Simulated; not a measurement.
**Equation of state of nickel, simple cubic**

All numbers below come from DFT, PBEsol, plane waves (420 eV) with PAW, scalar-relativistic. The PAW files were generated under PBE, with cores re-solved for the functional.

The cell is scaled uniformly from the relaxed one, with fractional coordinates and shape fixed. Energies are extrapolated to zero smearing, pressures are those at the given smearing. Magnetic state: ferromagnetic.

```json
{"V (Å³/atom)": "10.545", "E − E₀ (meV/atom)": "113.4", "P (GPa)": "28.99", "sphere moment (μB)": "0.37"}
{"V (Å³/atom)": "11.024", "E − E₀ (meV/atom)": "45.7", "P (GPa)": "16.98", "sphere moment (μB)": "0.41"}
{"V (Å³/atom)": "11.504", "E − E₀ (meV/atom)": "10.1", "P (GPa)": "7.49", "sphere moment (μB)": "0.44"}
{"V (Å³/atom)": "11.983", "E − E₀ (meV/atom)": "-0.1", "P (GPa)": "0.03", "sphere moment (μB)": "0.49"}
{"V (Å³/atom)": "12.462", "E − E₀ (meV/atom)": "9.5", "P (GPa)": "-5.79", "sphere moment (μB)": "0.55"}
{"V (Å³/atom)": "12.942", "E − E₀ (meV/atom)": "34.3", "P (GPa)": "-10.24", "sphere moment (μB)": "0.64"}
{"V (Å³/atom)": "13.421", "E − E₀ (meV/atom)": "70.8", "P (GPa)": "-13.83", "sphere moment (μB)": "0.70"}
```

**Question.** Fit a third-order Birch-Murnaghan equation.

**Answer.** V₀ = 11.97 Å³/atom, B₀ = 164 GPa, B₀′ = 5.3.

Time and hardware: 7 timed runs behind this (PBEsol equation of state) took 2 to 2.9 s of wall time each (median 2.3 s), on 2 threads of Arm Neoverse V1. The hosts were shared, and the program was a development build.
